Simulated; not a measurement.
A run on CaO in the CsCl-type structure left the output below. The start is a rough guess from atomic radii.

The cell given to it:
```
CELL_PARAMETERS angstrom
2.87111 0.00000 0.00000
0.00000 2.87111 0.00000
0.00000 0.00000 2.87111
ATOMIC_POSITIONS crystal
Ca 0.00000 0.00000 0.00000
O 0.50000 0.50000 0.50000
```

The output, standing remarks left out:
```
Pseudopotential: Ca, paw, valence charge 10, recommended cutoff 420 eV (normal)
Pseudopotential: O, paw, valence charge 6, recommended cutoff 420 eV (normal)
Functional definition: PBEsol
Crystal: 2 atoms, lattice volume = 23.667 Å³
Basis set: ecut = 420 eV, 461 PW (Γ)
Bands: 12, of which v1, the nominal top of the filled ones, is band 8 counted from 1 (7 counted from 0)
Symmetry: 48 space group operations
Space group: Pm-3m (ITA 221)
k-points: 35 of 512
preconditioner: auto → none  [insulator: Δε(μ)=2.534 eV  σ=0.030 eV  ℏωp=28.6 eV]
SCF 1 converged in 6 iterations: F = -2357.179258 eV  dr2 = 3.78e-9
relax step 1: F+E_penalty+E_count = -2357.17925825 eV  P = +2.196 GPa  Ω = 23.667 Å³
SCF 2 converged in 5 iterations: F = -2357.180537 eV  dr2 = 1.60e-7
relax step 2: F+E_penalty+E_count = -2357.18053746 eV  P = -0.136 GPa  Ω = 24.097 Å³
SCF 3 converged in 3 iterations: F = -2357.180633 eV  dr2 = 2.23e-8
relax step 3: F+E_penalty+E_count = -2357.18063334 eV  P = -0.004 GPa  Ω = 24.072 Å³
SCF 4 converged in 6 iterations: F = -2357.182020 eV  dr2 = 6.88e-13
relax step 4: F+E_penalty+E_count = -2357.18201981 eV  P = +0.101 GPa  Ω = 24.072 Å³  (SCF on a basis re-selected at this cell)
SCF 5 converged in 2 iterations: F = -2357.181960 eV  dr2 = 2.49e-8
relax step 5: F+E_penalty+E_count = -2357.18196024 eV  P = +0.003 GPa  Ω = 24.092 Å³
SCF 6 converged in 5 iterations: F = -2357.182103 eV  dr2 = 1.11e-11
relax step 6: F+E_penalty+E_count = -2357.18210303 eV  P = +0.005 GPa  Ω = 24.092 Å³  (SCF on a basis re-selected at this cell)
SCF converged after 5 iterations
Free energy (F): -2357.182103 eV
Fermi energy:    11.659418 eV
--- Stress (GPa, compression-positive) ---
        0.004874       0.000000       0.000000
        0.000000       0.004874       0.000000
        0.000000       0.000000       0.004874
  P = ⅓ Tr σ = 0.0049 GPa (0.049 kbar)
--- Relaxed structure (4 steps of the walk, 4 accepted, 2 SCFs on fresh bases) ---
  F+E_penalty+E_count = -2357.18210303 eV
  cell:  # Å, volume = 24.0916 Å³
    - [2.888163, 0.000000, 0.000000]
    - [0.000000, 2.888163, 0.000000]
    - [0.000000, 0.000000, 2.888163]
  atoms:
    - { symbol: Ca, position: [0.000000, 0.000000, 0.000000] }
    - { symbol: O, position: [0.500000, 0.500000, 0.500000] }
```

**Question.** Which of these blocks stood in the input: relax, gw, phonons, dielectric, magnetization (spin_orbit)?

**Answer.** relax. The relax steps with a changing cell volume need the relax block with cell.

**Question.** Which k mesh was typed?

**Answer.** 8×8×8, Γ-centred.

**Question.** How were the bands filled?

**Answer.** With smearing of width σ = 0.03 eV (Fermi-Dirac in this run).

Run as `dft run input.yaml --threads 2 --pin off --max-ram 29491MiB --backend cpu --events-out ev --progress --plain --runs-dir out`. It took 1.8 s on 2 threads of AMD EPYC 7R13 Processor (Zen 3) (shared host); peak host memory 0.41 GiB.

The cell comes from a prototype generator: it can be a known phase or a hypothetical one. Spin polarisation is off.
